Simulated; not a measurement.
Forms of Sb₃S₂: one energy to predict

These are results of DFT PBE, scalar-relativistic, plane waves, PAW, not measurements. All cells share a 420 eV cutoff and Γ-centred k meshes spaced at most about 0.3 Å⁻¹ (about 0.25 or finer for metals, 2π included). No spin polarisation.

These are static total energies at zero pressure. Rows are sorted by volume; energies count from the lowest form computed. Coordination counts S atoms around Sb (those within 1.25 times the shortest such distance or 1.15 times the sum of covalent radii, 1.27 where that leaves under three; a plus sign parts nearer from farther groups; the shortest distance is added where it exceeds 1.18 times the sum of covalent radii; a slash parts the counts of unlike sites). The table shows 6 of 8 forms computed.

```csv
row,form,source,atoms,coordination,V (Å³/atom),gap on mesh (eV),ΔE (meV/atom)
1,P-4m2,invented,5,Sb 4/4 from 2.9 Å,24.3,0,?
2,"anti-tetradymite type, R-3m",invented,5,Sb 3 from 3.3 Å/6,26.4,0,0
3,P-3m1,invented,5,Sb 3 from 3.4 Å/6,26.7,0,21
4,R-3m,invented,5,Sb 2,26.9,0,326
5,Pm-3m,invented,5,Sb 2,28.2,0,858
6,R3m,invented,5,Sb 2+1,34.0,0,324
```

The cell of row 1:

```yaml
crystal:
  lattice:
    - [3.46346, 0.00000, 0.00000]
    - [0.00000, 3.46346, 0.00000]
    - [0.00000, 0.00000, 10.11162]
  atoms:
    - { symbol: Sb, position: [0.00000, 0.00000, 0.00000] }
    - { symbol: Sb, position: [0.50000, 0.00000, 0.61842] }
    - { symbol: Sb, position: [0.00000, 0.50000, 0.38158] }
    - { symbol: S, position: [0.50000, 0.00000, 0.23580] }
    - { symbol: S, position: [0.00000, 0.50000, 0.76419] }
```

Problem. Estimate the missing energy, and say where the row ranks.

Solution. 266 meV/atom, which puts it above row 3 and below row 6. Counting S atoms around Sb, row 1 has Sb 4/4 from 2.9 Å and the lowest form (row 2) has Sb 3 from 3.3 Å/6. The lowest form (row 2) holds Sb–Sb nets (shortest 2.88 Å); in row 1 the shortest Sb–Sb distance is 3.43 Å.

An observed structure of this formula, if there is one, may be missing.

Weakly bound directions are ill-defined at this level, which has no dispersion term (R3m, R-3m at 26.9 Å³/atom), and this can change margins and order among such cells. Spin–orbit coupling, which can matter for Sb, is left out. In R-3m at 26.4 Å³/atom, P-3m1, P-4m2, R3m, R-3m at 26.9 Å³/atom and others an odd number of electrons in the primitive cell allows no gap without spin; a larger cell or a magnetic state could open one. Cells relaxed within their symmetry can be saddle points. Some structure types and database cells were kept out of the candidates from the start, so a known form may be missing.

Packing density does not decide the order here: P-4m2 is the densest form, yet it lies 266 meV/atom above the lowest. Sulfur cannot take up all the valence electrons of so much antimony, so a favourable structure has to use the remainder in Sb–Sb bonds. The anti-tetradymite form does this in nets whose shortest contact, 2.88 Å, is typical of a covalent Sb–Sb bond, while its other Sb site is surrounded by sulfur. In P-4m2 the closest Sb–Sb contact is 3.43 Å, and even the Sb–S contacts, from 2.9 Å, are long for a normal bond. Its compactness thus comes without strong directional p bonding, which probably accounts for much of the energy cost. The division of the lowest form into antimony-like and sulfide-like regions suggests a tendency towards phase separation. The ranking does not test this, since it includes no comparison with elemental antimony and stibnite, the well-established sulfide.
